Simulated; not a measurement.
F started on a P site in zincblende InP, 64 atoms, charge 0

All numbers come from an electronic-structure code (PAW, plane waves, no spin–orbit coupling) at the single k point (¼, ¼, ¼) without its symmetry partners. The atoms were relaxed with PBEsol in a fixed cell; other functionals are single points on those atoms unless said otherwise. The valence top and gap of the host come from its small cell on a dense mesh, with the band extrema sought between the mesh points, lined up by the mean potential, PBEsol gap 0.57 eV, HSE06 gap 1.44 eV, r²SCAN gap 1.11 eV.

Relaxed structure:

```
CELL_PARAMETERS angstrom
11.75602 0.00000 0.00000
0.00000 11.75602 0.00000
0.00000 0.00000 11.75602
ATOMIC_POSITIONS crystal
In 0.00115 0.00126 0.00096
In 0.99968 0.99955 0.49930
In 0.99966 0.49959 0.99926
In 0.00621 0.49630 0.49603
In 0.50427 0.00001 0.99972
In 0.50782 0.99684 0.49919
In 0.50783 0.49949 0.99646
In 0.48268 0.49545 0.49531
In 0.25382 0.24999 0.00020
In 0.25210 0.24505 0.49844
In 0.25254 0.75106 0.00389
In 0.24787 0.75025 0.49931
In 0.75024 0.25656 0.99365
In 0.75320 0.25223 0.50259
In 0.75276 0.74859 0.99822
In 0.75231 0.72001 0.53077
In 0.25380 0.00049 0.24965
In 0.25257 0.00417 0.75075
In 0.25218 0.49881 0.24479
In 0.24791 0.49963 0.74997
In 0.75025 0.99402 0.25615
In 0.75275 0.99855 0.74830
In 0.75316 0.50294 0.25192
In 0.75216 0.53129 0.71942
In 0.00059 0.24914 0.24884
In 0.99969 0.25093 0.75031
In 0.99968 0.75058 0.25061
In 0.00446 0.75387 0.75366
In 0.50448 0.25155 0.25123
In 0.50728 0.25443 0.75200
In 0.50729 0.75225 0.25414
In 0.48544 0.75322 0.75293
P 0.12784 0.12515 0.12483
P 0.12452 0.12495 0.62477
P 0.12453 0.62507 0.12466
P 0.12480 0.62522 0.62493
P 0.63008 0.12576 0.12542
P 0.62752 0.12562 0.62537
P 0.62750 0.62567 0.12530
P 0.38134 0.37516 0.12227
P 0.37185 0.37044 0.62790
P 0.38073 0.87487 0.12682
P 0.37316 0.87804 0.62114
P 0.87462 0.37528 0.12526
P 0.87850 0.37842 0.62442
P 0.87500 0.87508 0.12448
P 0.87763 0.87301 0.62516
P 0.38132 0.12258 0.37481
P 0.38072 0.12709 0.87460
P 0.37199 0.62820 0.37029
P 0.37310 0.62148 0.87778
P 0.87463 0.12554 0.37498
P 0.87500 0.12482 0.87480
P 0.87856 0.62469 0.37808
P 0.87753 0.62540 0.87266
P 0.13073 0.37157 0.37122
P 0.12567 0.37348 0.87624
P 0.12568 0.87652 0.37315
P 0.13037 0.87789 0.87757
P 0.62662 0.38044 0.38013
P 0.63639 0.39098 0.85975
P 0.63637 0.86014 0.39065
P 0.62564 0.87060 0.87028
F 0.53141 0.62266 0.62305
```

Chemical potentials μ are those of reference phases of the elements at zero temperature by the same functional (the usual solids, diamond for C, grey Sn, and the molecules H2, N2, O2, F2, Cl2, Br2 and S8).

| functional | E(defect) − E(host) − Σ nμ + q·E_VBM (eV) | monopole (eV) | alignment (eV) | formation energy at E_F = VBM (eV) | moment (μB) | wall time, shared host |
| --- | --- | --- | --- | --- | --- | --- |
| PBEsol | -1.48 | 0.00 | 0.00 | -1.48 | 0 (no spin) | 54 s on NVIDIA H100 (relaxation) |
| HSE06 | -1.26 | 0.00 | 0.00 | -1.26 | 0 (no spin) | 63 s on NVIDIA H100 |
| r²SCAN | -1.51 | 0.00 | 0.00 | -1.51 | 0 (no spin) | 14 s on NVIDIA H100 |

HSE06 one-electron levels near the gap (the ten most localised at most), from the host's valence top:

```tsv
level (eV)	spin	filling	atoms sharing it	element of the atom with most weight
-0.10	both	2.00	19.1	In
```

r²SCAN one-electron levels near the gap (the ten most localised at most), from the host's valence top:

```tsv
level (eV)	spin	filling	atoms sharing it	element of the atom with most weight
-0.13	both	2.00	24.2	spread
```

All elements are taken at their own reference at once; growth conditions shift these energies, within the limits that competing phases set.

One k point and a cell of this size can leave errors of several tenths of an eV in such numbers.
